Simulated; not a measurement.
All numbers below come from an electronic-structure code, DFT PBE, scalar-relativistic, plane waves, PAW. All cells share a 420 eV cutoff and Γ-centred k meshes spaced at most about 0.3 Å⁻¹ (about 0.25 or finer for metals, 2π included). No spin polarisation in the final relaxations.

All energies are static (0 K, no zero-point motion). All come from trial cells, and lower structures may exist.

Question: Which of these relaxed structures of BSb2As3 is the lowest in energy?
1. Space group P6/mmm (No. 191), hexagonal, a = 5.182 Å, c = 5.591 Å. B is surrounded by 2 As at 2.80 Å and 6 As at 2.99 Å; Sb is surrounded by 2 As at 2.80 Å, 3 As at 2.99 Å and 3 Sb at 2.99 Å; around As on a site of symmetry 6/mmm lie 2 B at 2.80 Å and 6 Sb at 2.99 Å; As on a site of symmetry -6m2 is surrounded by 2 Sb at 2.80 Å, 3 B at 2.99 Å and 3 As at 2.99 Å.
2. Space group P-4m2 (No. 115), tetragonal, a = 3.877 Å, c = 9.057 Å. B has 4 As at 2.74 Å and 4 Sb at 2.75 Å; around Sb lie 2 As at 2.75 Å, 2 B at 2.75 Å and 4 As at 3.22 Å; As on its first site has 4 As at 2.74 Å and 4 Sb at 3.22 Å; As on its second site has 4 As at 2.74 Å and 4 Sb at 3.22 Å; 1 more site not described.
3. Space group P6/mmm (No. 191), hexagonal, a = 5.512 Å, c = 8.430 Å. B has 2 Sb at 2.09 Å and 6 As at 2.76 Å; Sb is surrounded by 1 B at 2.09 Å and 6 As at 3.46 Å; As has 2 B at 2.76 Å, 4 As at 2.76 Å and 4 Sb at 3.46 Å.
4. Space group P6/mmm (No. 191), hexagonal, a = 9.064 Å, c = 3.759 Å. B has 3 As at 2.05 Å and 6 Sb at 3.22 Å; Sb on a site of symmetry 6/mmm has 12 As at 3.70 Å and 2 Sb at 3.76 Å; Sb on a site of symmetry mmm has 8 As at 3.04 Å, 4 B at 3.22 Å and 2 Sb at 3.76 Å; As is surrounded by 1 B at 2.05 Å, 4 Sb at 3.04 Å, 2 As at 3.19 Å, 2 As at 3.54 Å and 2 Sb at 3.70 Å.

Answer: 4. It has space group P6/mmm (No. 191); the next, 2, with space group P-4m2 (No. 115), lies 169 meV/atom higher. The shortest distance is 2.05 Å (B–As) in the lowest and 2.74 Å (B–As and As–As) in the next. Even the lowest lies +0.53 eV/atom against the elements.

No dispersion correction is applied, so the spacing and binding between layers, chains or molecules are poorly described (P6/mmm at 37.0 Å³/atom), and this can change margins and order among such cells. These runs have no spin–orbit coupling, which can matter for Sb. Cells relaxed within their symmetry can be saddle points. Some candidate types were left out of the draw beforehand, so a known form may be missing.

Cost: 4 of the runs behind this (PBE cell relaxation; inputs of 6 to 12 atoms) took 2.7 to 7.9 min of wall time each, on one thread of Intel Xeon at 2.7 GHz. Launch command: `dft run input.yaml --threads 1 --pin off --max-ram 2560MiB --backend cpu --events-out ev --progress --plain --runs-dir out`. The hosts were shared, so the times are rough. The program was a development build.
